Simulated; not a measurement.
**Calculated with an electronic-structure code: MoN, relaxation**

The input file (plane waves):

```yaml
crystal:
  lattice:
    - [4.087792, 0.0, 0.0]
    - [0.0, 4.087792, 0.0]
    - [0.0, 0.0, 4.087792]
  atoms:
    - { symbol: "N", position: [0.5, 0.0, 0.0] }
    - { symbol: "N", position: [0.0, 0.0, 0.5] }
    - { symbol: "N", position: [0.0, 0.5, 0.0] }
    - { symbol: "N", position: [0.5, 0.5, 0.5] }
    - { symbol: Mo, position: [0.0, 0.0, 0.0] }
    - { symbol: Mo, position: [0.0, 0.5, 0.5] }
    - { symbol: Mo, position: [0.5, 0.5, 0.0] }
    - { symbol: Mo, position: [0.5, 0.0, 0.5] }
  symmetry: { tolerance: 0.0003 }
kpoints:
  mp_grid: { grid: [8, 8, 8], shift: [0, 0, 0] }
magnetization:
  spin_polarized: false
scf:
  occupations: { method: fermi_dirac, width: 0.0168 }
  lower_state_search: "off"
hamiltonian:
  pseudopotentials: { kind: paw }
  xc: pbe
basis:
  ecutwfc: 420
  fft_grid_basis: typed
relax:
  max_steps: 40
  cell: { p_target: 0.0 }
output:
  forces: true
  stress: true
  eigenvalues: true
  bader: true
  populations: true
  elf: true
  write_potential: true
  volumetric_format: npy
  dos:
    e_range: [-12, 8]
    de: 0.05
    projected: { site_lists: { Mo: [Mo], "N": ["N"] } }
  write_density: true
checkpoint:
  read: saved_state
```

Launch command:

```bash
dft run input.yaml --threads 2 --pin off --max-ram 3584MiB --backend cpu --events-out ev --progress --plain --runs-dir out
```

Origin of the cell: a known structure type with other elements, at an estimated volume, so it need not be a known compound.

The saved state is a converged single point of the same cell.

Steps («new basis» is an SCF on plane waves selected anew at the same cell):

```json
{"step": "1", "ΔF (meV/atom)": "0.0", "max force component (eV/Å)": "0.000", "P (GPa)": "85.67", "volume (Å³)": "68.31", "SCF iterations": "6", "step was": "accepted"}
{"step": "2", "ΔF (meV/atom)": "-355.0", "max force component (eV/Å)": "0.000", "P (GPa)": "10.78", "volume (Å³)": "78.79", "SCF iterations": "6", "step was": "accepted"}
{"step": "3", "ΔF (meV/atom)": "-363.5", "max force component (eV/Å)": "0.000", "P (GPa)": "2.45", "volume (Å³)": "80.57", "SCF iterations": "6", "step was": "accepted"}
{"step": "4", "ΔF (meV/atom)": "-363.8", "max force component (eV/Å)": "0.000", "P (GPa)": "-0.03", "volume (Å³)": "81.14", "SCF iterations": "6", "step was": "accepted"}
{"step": "5", "ΔF (meV/atom)": "-374.9", "max force component (eV/Å)": "0.000", "P (GPa)": "1.36", "volume (Å³)": "81.14", "SCF iterations": "6", "step was": "new basis"}
{"step": "6", "ΔF (meV/atom)": "-375.0", "max force component (eV/Å)": "0.000", "P (GPa)": "0.07", "volume (Å³)": "81.46", "SCF iterations": "6", "step was": "accepted"}
{"step": "7", "ΔF (meV/atom)": "-374.9", "max force component (eV/Å)": "0.000", "P (GPa)": "0.00", "volume (Å³)": "81.47", "SCF iterations": "6", "step was": "accepted"}
{"step": "8", "ΔF (meV/atom)": "-375.1", "max force component (eV/Å)": "0.000", "P (GPa)": "0.00", "volume (Å³)": "81.47", "SCF iterations": "6", "step was": "new basis"}
```

The starting structure.

Space group Fm-3m (No. 225); the run's cell has a = 4.088 Å, b = 4.088 Å, c = 4.088 Å, α = 90.00°, β = 90.00°, γ = 90.00°. Shortest distances: Mo–N 2.04 Å, N–N 2.89 Å, Mo–Mo 2.89 Å.

After:

Space group Fm-3m (No. 225); the run's cell has a = 4.335 Å, b = 4.335 Å, c = 4.335 Å, α = 90.00°, β = 90.00°, γ = 90.00°. Shortest distances: Mo–N 2.17 Å, N–N 3.07 Å, Mo–Mo 3.07 Å.

```yaml
crystal:
  lattice:
    - [4.33519, 0.00000, 0.00000]
    - [0.00000, 4.33519, 0.00000]
    - [0.00000, 0.00000, 4.33519]
  atoms:
    - { symbol: N, position: [0.50000, 0.00000, 0.00000] }
    - { symbol: N, position: [0.00000, 0.00000, 0.50000] }
    - { symbol: N, position: [0.00000, 0.50000, 0.00000] }
    - { symbol: N, position: [0.50000, 0.50000, 0.50000] }
    - { symbol: Mo, position: [0.00000, 0.00000, 0.00000] }
    - { symbol: Mo, position: [0.00000, 0.50000, 0.50000] }
    - { symbol: Mo, position: [0.50000, 0.50000, 0.00000] }
    - { symbol: Mo, position: [0.50000, 0.00000, 0.50000] }
```

```
Free energy lowered by                                                                 : 375.1 meV/atom
Volume change                                                                          : 19.28 %
Final pressure                                                                         : 0.00 GPa
Relaxation steps listed                                                                : 8
Formation energy (elements under the same functional, gases as molecules, uncorrected) : -0.008 eV/atom
```

Caveats: no moments, though an odd count or open d shells may carry them; the relaxation held the start's symmetry, so the end may be a saddle point.

It ran for 30 s on 2 threads of Intel(R) Xeon(R) 6975P-C (Granite Rapids), on a shared host, peak memory 0.51 GiB, from a saved density.
